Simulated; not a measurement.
The cell is an ordered 8-atom cell of AlGa3P4 on the zincblende lattice (P-4m2); cell and atoms were relaxed with r2SCAN. It is tetragonal, P-4m2 (No. 115); conventional cell a = 3.862 Å, c = 10.904 Å, 20.33 Å³ an atom. Around Al lie 4 P at 2.37 Å; around P lie 2 Al at 2.37 Å and 2 Ga at 2.37 Å; around Ga lie 4 P at 2.36–2.37 Å; around P lie 4 Ga at 2.36 Å; around Ga lie 4 P at 2.36 Å.

4 runs of a plane-wave code on this cell differ in the functional (and in the settings that go with it). Levels are in eV from each run's valence top; v1 is the last filled band, c1 the first empty one.

Run A, mean stress 0.0 GPa (compression positive):
```tsv
point	v4	v3	v2	v1	c1	c2
Γ	-1.58	-0.01	0.00	0.00	1.91	2.15
X	-1.09	-1.09	-1.06	-1.04	2.08	2.54
M	-2.65	-2.63	-2.63	-2.62	1.90	1.90
```

Run B, mean stress +0.6 GPa (compression positive):
```tsv
point	v4	v3	v2	v1	c1	c2
Γ	-1.65	-0.01	-0.01	0.00	2.29	2.63
X	-1.14	-1.13	-1.10	-1.07	2.55	2.98
M	-2.76	-2.76	-2.76	-2.75	2.27	2.27
```

Run C, mean stress +0.4 GPa (compression positive):
```tsv
point	v4	v3	v2	v1	c1	c2
Γ	-1.70	-0.03	-0.03	0.00	2.96	3.30
X	-1.18	-1.15	-1.13	-1.09	3.20	3.64
M	-2.80	-2.80	-2.80	-2.80	2.93	2.93
```

Run D, mean stress +2.2 GPa (compression positive):
```tsv
point	v4	v3	v2	v1	c1	c2
Γ	-1.51	-0.01	0.00	0.00	1.64	1.83
X	-1.04	-1.04	-1.01	-0.99	1.70	2.13
M	-2.53	-2.52	-2.52	-2.51	1.63	1.63
```

Problem. Match the runs to PBE, r2SCAN, HSE06, PBE0.

Solution. A is r2SCAN, B is HSE06, C is PBE0, D is PBE. In order of the gap: PBE 1.60, r2SCAN 1.87, HSE06 2.27, PBE0 2.93 eV. The stress vanishes for r2SCAN, which relaxed the cell.

Simulation only: spin-unpolarised, and no claim that this is the phase found in nature.

The program warns that its thresholds are loose for a hybrid's stress.

The meshes of the hybrids are coarse, so their gaps aren't converged to the digits shown.

Wall time of the runs with 8 atoms in the input: r2SCAN single point, 11 s on 2 threads; PBE band structure, 14 s on 2 threads; HSE06 single point, 31 s on one NVIDIA H100 GPU, with 2 threads; PBE relaxation, 32 s on 2 threads; r2SCAN relaxation, 34 s on 2 threads; PBE0 single point, 41 s on one NVIDIA H100 GPU, with 2 threads. They ran on 2 threads of AMD EPYC 7R13 (Zen 3), plus one NVIDIA H100 GPU for 2 of the runs. Each time covers all that its run computed. The hosts were shared, so the times are rough. The program was a development build.
